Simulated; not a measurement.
The calculation used DFT PBE, scalar-relativistic, plane waves, PAW. Cutoff 420 eV, Γ-centred meshes of about 0.25 Å⁻¹ or finer for metals and 0.3 Å⁻¹ for insulators (2π included), Gaussian smearing. No spin polarisation.

These are static total energies at zero pressure.

Two forms of ZrInTe3 were relaxed alike.

A.

Space group P2_1/m (No. 11). a = 5.897 Å, b = 3.938 Å, c = 13.526 Å, α = 90.00°, β = 101.89°, γ = 90.00°
```
atom  site  symmetry       x       y       z
  Zr    2e         m  0.3110  0.2500  0.6279
  In    2e         m  0.7450  0.2500  0.9972
  Te    2e         m  0.8787  0.2500  0.2441
  Te    2e         m  0.3831  0.2500  0.2415
  Te    2e         m  0.2317  0.7500  0.4607
```

B.

Space group R3m:H (No. 160). a = 4.195 Å, b = 4.195 Å, c = 33.784 Å, α = 90.00°, β = 90.00°, γ = 120.00°
```json
{"atom": "Zr", "site": "3a", "symmetry": "3m", "x": "0.3333", "y": "0.6667", "z": "0.2779"}
{"atom": "In", "site": "3a", "symmetry": "3m", "x": "0.0000", "y": "0.0000", "z": "0.0816"}
{"atom": "Te", "site": "3a", "symmetry": "3m", "x": "0.6667", "y": "0.3333", "z": "0.1255"}
{"atom": "Te", "site": "3a", "symmetry": "3m", "x": "0.6667", "y": "0.3333", "z": "0.3285"}
{"atom": "Te", "site": "3a", "symmetry": "3m", "x": "0.0000", "y": "0.0000", "z": "0.2289"}
```

Question: Which is lower in energy, and by how much?

Answer: B is lower, by 17 meV/atom. A has space group P2_1/m (No. 11), 30.7 Å³/atom and no gap on its mesh; B has space group R3m (No. 160), 34.3 Å³/atom and no gap. Counting Te atoms around In and Zr (those within 1.25 times the shortest such distance or 1.15 times the sum of covalent radii, 1.27 where that leaves under three; a plus sign parts nearer from farther groups), A has Zr 8, In 1+2 and B has Zr 6, In 4. A holds Te–Te chains (shortest 2.92 Å); in B the shortest Te–Te distance is 4.14 Å. In A, Zr has 6 Te at 2.96–2.99 Å and 2 Te at 3.17–3.18 Å; around In lie 1 Te at 3.27 Å, 4 In at 3.51–3.58 Å, 2 Te at 3.72 Å and 2 In at 3.94 Å; Te on its first site has 2 Te at 2.92–2.98 Å, 2 Zr at 2.99 Å and 1 In at 3.27 Å; 2 more sites not described. In B, around Zr lie 6 Te at 2.93–2.96 Å; In is surrounded by 4 Te at 2.84–2.92 Å; around Te on its first site lie 3 In at 2.84 Å; 2 more sites not described. Both come from trial cells of a structure search.

For metals, differences of a few meV/atom aren't resolved. No dispersion correction is applied, so the spacing and binding between layers, chains or molecules are poorly described (R3m), and this can change margins and order among such cells. These runs have no spin–orbit coupling, which can matter for Te. Trial moments fell under 0.15 μB along the way in P2_1/m and R3m; another start might hold them. With atoms moved at random, B came back. A had no clear such test and can be a saddle point.

Wall time of the runs with 5 to 10 atoms in the input, where recorded: PBE single point (2 runs), 37 to 44 s each; PBE cell relaxation (2 runs), 5.1 to 5.6 min each. They ran on one thread of AMD EPYC 9R45 (Zen 5). Launch command: `dft run input.yaml --threads 1 --pin off --max-ram 2560MiB --backend cpu --events-out ev --progress --plain --runs-dir out`. This isn't a like-for-like benchmark. The hosts were shared, so the times are rough. The program was a development build.
